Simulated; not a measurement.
Method: DFT PBE, scalar-relativistic, plane waves, PAW. Settings: cutoff 420 eV, Γ-centred meshes spaced at most about 0.3 Å⁻¹, and about 0.25 Å⁻¹ or finer for metals (2π included), Gaussian smearing. No spin polarisation.

All energies are static (0 K, no zero-point motion).

Problem. Order these relaxed structures of BeAlS₃ by energy, lowest first, with the energy over the lowest of them.
A.

```cif
data_structure
_symmetry_space_group_name_H-M 'P6/mmm'
_symmetry_Int_Tables_number 191
_cell_length_a 5.2263
_cell_length_b 5.2263
_cell_length_c 4.6959
_cell_angle_alpha 90.000
_cell_angle_beta 90.000
_cell_angle_gamma 120.000
_cell_volume 111.08
loop_
_atom_site_label
_atom_site_type_symbol
_atom_site_symmetry_multiplicity
_atom_site_Wyckoff_symbol
_atom_site_fract_x
_atom_site_fract_y
_atom_site_fract_z
_atom_site_occupancy
Be1 Be 1 b 0.00000 0.00000 0.50000 1
Al1 Al 1 a 0.00000 0.00000 0.00000 1
S1 S 3 f 0.50000 0.00000 0.00000 1
```

B.

```cif
data_structure
_symmetry_space_group_name_H-M 'R-3m:H'
_symmetry_Int_Tables_number 166
_cell_length_a 5.6346
_cell_length_b 5.6346
_cell_length_c 9.0283
_cell_angle_alpha 90.000
_cell_angle_beta 90.000
_cell_angle_gamma 120.000
_cell_volume 248.23
loop_
_atom_site_label
_atom_site_type_symbol
_atom_site_symmetry_multiplicity
_atom_site_Wyckoff_symbol
_atom_site_fract_x
_atom_site_fract_y
_atom_site_fract_z
_atom_site_occupancy
Be1 Be 3 b 0.33333 0.66667 0.16667 1
Al1 Al 3 a 0.00000 0.00000 0.00000 1
S1 S 9 e 0.00000 0.50000 0.00000 1
```

C.

```cif
data_structure
_symmetry_space_group_name_H-M 'P6/mmm'
_symmetry_Int_Tables_number 191
_cell_length_a 5.0958
_cell_length_b 5.0958
_cell_length_c 4.6122
_cell_angle_alpha 90.000
_cell_angle_beta 90.000
_cell_angle_gamma 120.000
_cell_volume 103.72
loop_
_atom_site_label
_atom_site_type_symbol
_atom_site_symmetry_multiplicity
_atom_site_Wyckoff_symbol
_atom_site_fract_x
_atom_site_fract_y
_atom_site_fract_z
_atom_site_occupancy
Be1 Be 1 b 0.00000 0.00000 0.50000 1
Al1 Al 1 a 0.00000 0.00000 0.00000 1
S1 S 3 g 0.50000 0.00000 0.50000 1
```

D.

```cif
data_structure
_symmetry_space_group_name_H-M 'P4mm'
_symmetry_Int_Tables_number 99
_cell_length_a 4.3173
_cell_length_b 4.3173
_cell_length_c 6.5587
_cell_angle_alpha 90.000
_cell_angle_beta 90.000
_cell_angle_gamma 90.000
_cell_volume 122.25
loop_
_atom_site_label
_atom_site_type_symbol
_atom_site_symmetry_multiplicity
_atom_site_Wyckoff_symbol
_atom_site_fract_x
_atom_site_fract_y
_atom_site_fract_z
_atom_site_occupancy
Be1 Be 1 a 0.00000 0.00000 0.68890 1
Al1 Al 1 b 0.50000 0.50000 0.45848 1
S1 S 1 b 0.50000 0.50000 0.12772 1
S2 S 2 c 0.50000 0.00000 0.62645 1
```

Solution. D (0 meV/atom), B (378 meV/atom), C (907 meV/atom), A (978 meV/atom). Forms: D P4mm; B R-3m; C P6/mmm; A P6/mmm. Counting S atoms around Al and Be (those within 1.25 times the shortest such distance or 1.15 times the sum of covalent radii; a plus sign parts nearer from farther groups; the shortest distance is added where it is long for a bond): D has Be 4, Al 1+4; B has Be 6, Al 6+6 from 2.8 Å; C has Be 6 from 2.5 Å, Al 12 from 3.4 Å; A has Be 12 from 3.5 Å, Al 6. All come from invented guesses.

No dispersion correction is applied, so the spacing and binding between layers, chains or molecules are poorly described (P4mm), and this can change margins and order among such cells. In P4mm, R-3m, P6/mmm at 20.7 Å³/atom, P6/mmm at 22.2 Å³/atom an odd number of electrons in the primitive cell allows no gap without spin; a larger cell or a magnetic state could open one. Cells relaxed within their symmetry can be saddle points. Some types were kept out of the candidates beforehand, so the set may lack a known form.
